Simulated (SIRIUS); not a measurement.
Runs of SIRIUS 7.10.0 on MoAs2. Symmetry: Fm-3m, No. 225, cubic system. The conventional cell has a = 6.134 Å, b = 6.134 Å, c = 6.134 Å, α = 90.00°, β = 90.00°, γ = 90.00°. Around Mo (site symmetry m-3m) lie 8 As at 2.66 Å. Around As (site symmetry -43m) lie 4 Mo at 2.66 Å. The cell was built by a generator and needn't be a form met in nature.

```tsv
level	U	form of the Hubbard term	hubbard projectors	start of the occupations	gap on the mesh (eV)	pressure (GPa)
PBEsol+U	Mo d U = 4 eV	simplified (Dudarev)	orthogonalised atomic orbitals	the program's own	none	(a)
PBEsol+U	Mo d U = 2 eV	simplified (Dudarev)	orthogonalised atomic orbitals	the program's own	none	-4.8
PBEsol+U	Mo d U = 6 eV	simplified (Dudarev)	orthogonalised atomic orbitals	the program's own	none	-4.8
PBEsol	-	-	-	-	none	-4.5
PBEsol+U	Mo d U = 8 eV	simplified (Dudarev)	orthogonalised atomic orbitals	the program's own	none	-6.0
```

Alike in all rows: task single point; potentials or basis PseudoDojo 0.4.1 PBE standard (scalar relativistic); no spin polarisation; cell as given; k mesh 7 × 7 × 7; cutoff (eV) 1152; smearing fermi-dirac 0.05 eV.

Q: Fill in the values left out.

A: (a) -5.1.

Caveats: the potentials were made for another functional, which shifts forces and pressure; U without spin polarisation on a metal has little footing (some runs); the U is typed as a test and isn't derived for this compound (some runs).

A k mesh can miss the band edges, and the runs leave out spin-orbit coupling on As, Mo.

A gap of «none» marks a metal or a gap under the smearing width.

Wall times with 3 atoms in the input: PBEsol single point, 1.9 min; PBEsol+U single point (4 runs), 2.6 to 3.6 min each. They ran on one thread of Arm Neoverse V1. The times give a sense of scale, and aren't a controlled comparison. The hosts were shared, so the times are rough.
